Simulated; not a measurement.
An input:

```yaml
crystal:
  lattice:
    - [-1.4991761207, 1.4991761207, 1.4991761207]
    - [1.4991761207, -1.4991761207, 1.4991761207]
    - [1.4991761207, 1.4991761207, -1.4991761207]
  atoms:
    - { symbol: V, position: [0.0, 0.0, 0.0] }
hamiltonian:
  xc: pbe
  pseudopotentials:
    kind: paw
    paw:
      V: "pseudopotentials/V.paw"
basis:
  ecutwfc: 500
  fft_grid_basis: typed
kpoints:
  mp_grid: { grid: [15, 15, 15], shift: [0, 0, 0] }
magnetization:
  spin_polarized: false
scf:
  occupations: { method: fermi_dirac, width: 0.1 }
  lower_state_search: "off"
output:
  stress: true
  write_density: true
  write_potential: true
  elf: true
  volumetric_format: npy
```

Output

```
Engine: dft, x86_64-unknown-linux-gnu
Pseudopotentials: kind: paw
Pseudopotential: V, paw, valence charge 13, recommended cutoff 420 eV (normal) 
Functional definition: PBE
  parameter kappa = 0.804
  parameter beta = 0.06672455060314922
  exchange = pbe_x(kappa = kappa, mu = beta*pi^2/3)
  correlation = pbe_c(beta = beta)
Crystal: 1 atoms, lattice volume = 13.478 Å³
Basis set: ecut = 500 eV, 321 PW (Γ)
Bands: 11, of which v1, the nominal top of the filled ones, is band 7 counted from 1 (6 counted from 0)
Symmetry: 48 space group operations
Space group: Im-3m (ITA 229), of the structure as read, at distance tolerance 2.4e-5 Å
k-points: 120 of 3375
Non-local potential: V, projectors of the file, l = 0: 3, l = 1: 2, l = 2: 3, l = 3: 1
PAW form: soft (Blöchl's): semilocal exchange-correlation on the pseudo side does not see the compensation charge
PAW one-centre angular grid: V, 590 points (default); XC on 64 Gauss nodes
Initial density: superposition of atomic densities (neutral atoms: chi_scale 0, normalization atom), corrected by the library's trained network
Initial wavefunctions: pseudopotential atomic-orbital guess
Functional: x = pbe(κ = 0.804, μ = 0.2195149727645171), c = pbe(β = 0.06672455060314922)
SCF iter   1: F=—  HF=-2912.441900 eV  |F-HF|=—  |Δ(HF+E_count)|=         —  Δρ=4.61e-3  dr2=7.96e-4  ethr=1.77e-3  ⟨swp⟩=4.0  Hψ=6620  notcnv=0
SCF iter   2: F=—  HF=-2912.441931 eV  |F-HF|=—  |Δ(HF+E_count)|=   3.03e-5  Δρ=2.30e-3  dr2=1.91e-4  ethr=6.12e-6  ⟨swp⟩=1.0  Hψ=2280  notcnv=0
SCF iter   3: F=—  HF=-2912.442024 eV  |F-HF|=—  |Δ(HF+E_count)|=   9.35e-5  Δρ=9.58e-4  dr2=9.78e-5  ethr=1.47e-6  ⟨swp⟩=2.6  Hψ=1994  notcnv=0
SCF iter   4: F=—  HF=-2912.441989 eV  |F-HF|=—  |Δ(HF+E_count)|=   3.49e-5  Δρ=2.38e-5  dr2=1.10e-8  ethr=7.52e-7  ⟨swp⟩=2.9  Hψ=2132  notcnv=0
iter 5 did not close the SCF: its close was put off for the readings that it lacked (scf_convergence_deferred on its scf_iter line)
SCF iter   5: F=-2912.441989 eV  HF=-2912.441989 eV  |F-HF|=1.44e-8  |Δ(HF+E_count)|=   1.59e-8  Δρ=1.54e-5  dr2=2.25e-8  ethr=8.49e-11  ⟨swp⟩=2.0  Hψ=2151  notcnv=0
SCF iter   6: F=-2912.441989 eV  HF=-2912.441989 eV  |F-HF|=2.27e-12  |Δ(HF+E_count)|=   4.87e-9  Δρ=4.98e-7  dr2=1.04e-11  ethr=8.49e-11  ⟨swp⟩=3.7  Hψ=5796  notcnv=0
SCF 1 converged in 6 iterations: F = -2912.441989 eV  dr2 = 1.04e-11
SCF converged after 6 iterations
Free energy (F): -2912.441989 eV
Harris-Foulkes:  -2912.441989 eV  (|F-HF|=2.27e-12)
Internal energy: -2912.386622 eV  (E = F + TS)
E sigma→0 (E₀):  -2912.414306 eV
Entropy (-TS):   -0.055368 eV (-55.368 meV/atom)
Fermi energy:    16.545022 eV
--- Per-component energies (eV) ---
  E_band       = -144.495518
  E_kinetic    = 336.468266
  E_local      = -894.295734  (includes V_loc(G=0)·N_el)
  E_nonlocal   = -45.502563
  E_hartree    = 411.109161
  E_xc         = -130.518251
  E_vxc        = -165.471067  (∫ρ·V_xc dr)
  E_paw        = -1112.799770  (= ΣΔE_a)
  E_vpaw       = -197.912835  (= ΣTr[D̂ρ^β])
  E_aug_tail   = 0.000179  (compensation charges beyond the density's cutoff)
  E_ewald      = -1476.847910
  E_smearing   = -0.055368  (= −TS)
  E_closure    = -0.000000  (closes the sum)
  Σ components = -2912.441989   (vs F -2912.441989, Δ=0.00e0)
--- Stress (GPa, compression-positive) ---
       -0.060814       0.000000      -0.000000
        0.000000      -0.060814       0.000000
        0.000000       0.000000      -0.060814
  P = ⅓ Tr σ = -0.0608 GPa (-0.608 kbar)
--- Band table (eV; the first three rows and the last of 120) ---
  k-point 0: bands = ["-47.1710", "-20.4694", "-20.4694", "-20.4694", "9.9257", "16.9362", "16.9362", "16.9362", "18.9500", "18.9500", "37.0492"]
  k-point 1: bands = ["-47.1626", "-20.5102", "-20.4819", "-20.4697", "10.1049", "16.8598", "16.9196", "17.0645", "18.8626", "18.9551", "36.7049"]
  k-point 2: bands = ["-47.1387", "-20.6243", "-20.5169", "-20.4706", "10.6208", "16.6497", "16.8367", "17.4379", "18.6852", "18.9744", "35.6985"]
  k-point 119: bands = ["-46.8402", "-21.0855", "-21.0778", "-21.0778", "13.5753", "13.5785", "20.1108", "20.1108", "20.2116", "26.3231", "26.9514"]
```

Command:

```sh
dft run input.yaml --threads 1 --pin off --max-ram 3584MiB --backend cpu --events-out ev --progress --plain --runs-dir out
```

On 1 thread of Intel(R) Xeon(R) Platinum 8259CL CPU @ 2.50GHz (Skylake/Cascade Lake) (shared host) this took about 3.1 s of wall time and 3.1 s of CPU time.
